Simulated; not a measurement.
Computed with an electronic-structure code, DFT PBE, scalar-relativistic, plane waves, PAW. All cells share a 420 eV cutoff and Γ-centred k meshes spaced at most about 0.3 Å⁻¹ (about 0.25 or finer for metals, 2π included). No spin polarisation.

Temperature and zero-point effects are left out.

Compare these two cells of TaSi₅B₂, each relaxed at this level.

1.

```
Ta Si B
1.0
     2.99623    0.00000    0.00000
    -1.49812    2.59481    0.00000
     0.00000    0.00000   13.57661
Ta Si B
1 5 2
Direct
  0.00000 0.00000 0.01181
  0.00000 0.00000 0.28162
  0.33333 0.66667 0.42695
  0.00000 0.00000 0.71074
  0.33333 0.66667 0.85584
  0.66667 0.33333 0.57005
  0.33333 0.66667 0.13685
  0.66667 0.33333 0.13613
```

2.

```
Ta Si B
1.0
     1.57151    0.90731   12.49989
    -1.57151    0.90731   12.49989
     0.00000   -1.81462   12.49989
Ta Si B
1 5 2
Direct
  0.75295 0.75295 0.75295
  0.32151 0.32151 0.32151
  0.94555 0.94555 0.94555
  0.18832 0.18832 0.18832
  0.47383 0.47383 0.47383
  0.56764 0.56764 0.56764
  0.37569 0.37569 0.37569
  0.04636 0.04636 0.04636
```

Question: Which is lower in energy, and by how much?

Answer: Cell 2 is lower, by 98 meV/atom. Cell 1 has space group P3m1 (No. 156), 13.2 Å³/atom and no gap on its mesh; cell 2 has space group R3m (No. 160), 13.4 Å³/atom and no gap. Counting Si or Ta atoms around B (for each partner element, those within 1.25 times its shortest distance or 1.15 times the sum of covalent radii, where it is the nearest in units of that sum or under 1.3; a slash parts the counts of unlike sites), cell 1 has B 3 and cell 2 has B 3/4. Cell 1 holds B–B nets (shortest 1.73 Å); cell 2 holds Si–Si nets (shortest 2.42 Å) and B–B nets (shortest 1.82 Å). Even the lower one lies +0.15 eV/atom against the reference forms of the elements (uncorrected), so neither is stable at this level. In cell 1, Ta has 6 B at 2.42 Å, 3 Si at 2.73 Å and 6 Ta at 3.00 Å; Si on its first site is surrounded by 6 B at 2.62–2.63 Å, 3 Si at 2.62 Å and 6 Si at 3.00 Å; around B on its first site lie 3 B at 1.73 Å, 3 Ta at 2.42 Å and 3 Si at 2.62 Å; 5 more sites not described. In cell 2, Ta is surrounded by 6 B at 2.35–2.45 Å and 3 Si at 2.73 Å; Si on its first site is surrounded by 1 B at 2.03 Å and 3 Si at 2.42 Å; B on its first site has 3 B at 1.82 Å, 1 Si at 2.03 Å and 3 Ta at 2.45 Å; 5 more sites not described. Origin: cell 1, invented; cell 2, invented, then shaken at random and relaxed again.

These runs have no spin–orbit coupling, which can matter for Ta. Cells relaxed within their symmetry can be saddle points.
